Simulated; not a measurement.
**Relaxing zirconium (beta-Sn type)**

These are results of DFT, PBEsol, plane waves (420 eV) with PAW, scalar-relativistic, not measurements. The PAW files were generated under PBE, with cores re-solved for the functional.

k-point mesh 12×12×8, Fermi-Dirac smearing 0.1 eV, no spin polarisation. Cell and atoms relax.

Starting structure:

```yaml
crystal:
  lattice:
    - [-2.8183043902, 2.8183043902, 1.538794197]
    - [2.8183043902, -2.8183043902, 1.538794197]
    - [2.8183043902, 2.8183043902, -1.538794197]
  atoms:
    - { symbol: Zr, position: [0.0, 0.0, 0.0] }
    - { symbol: Zr, position: [0.75, 0.25, 0.5] }
hamiltonian:
  xc: pbesol
  pseudopotentials:
    kind: paw
    paw:
      Zr: "pseudopotentials/Zr.paw"
basis:
  ecutwfc: 420
  fft_grid_basis: typed
kpoints:
  mp_grid: { grid: [12, 12, 8], shift: [0, 0, 0] }
magnetization:
  spin_polarized: false
scf:
  occupations: { method: fermi_dirac, width: 0.1 }
relax:
  max_steps: 60
  f_tol: 0.01
  cell: {}
```

Task: The pressure at the start is -6.0 GPa. By how much does the volume change?

Result: From 24.44 to 22.48 Å³ per atom, -8.1 %. The final cell has a = 3.183 Å, c = 5.120 Å (c/a = 1.608).

The cell has left the beta-Sn structure type; it ends in P6_3/mmc.

Task: How much energy does the relaxation gain?

Result: 501.7 meV per atom.

The k-point mesh keeps fewer symmetry operations than the starting structure has, so the cell can leave it.

Time and hardware: the PBEsol relaxation behind this (2 atoms in its input) took 4.7 min of wall time on 2 threads of AMD EPYC 7R43 (Zen 3). Command: `dft run input.yaml --threads 2 --pin off --max-ram 5120MiB --backend cpu --events-out ev --progress --plain --runs-dir out`. The host was shared with other jobs. The program was a development build.
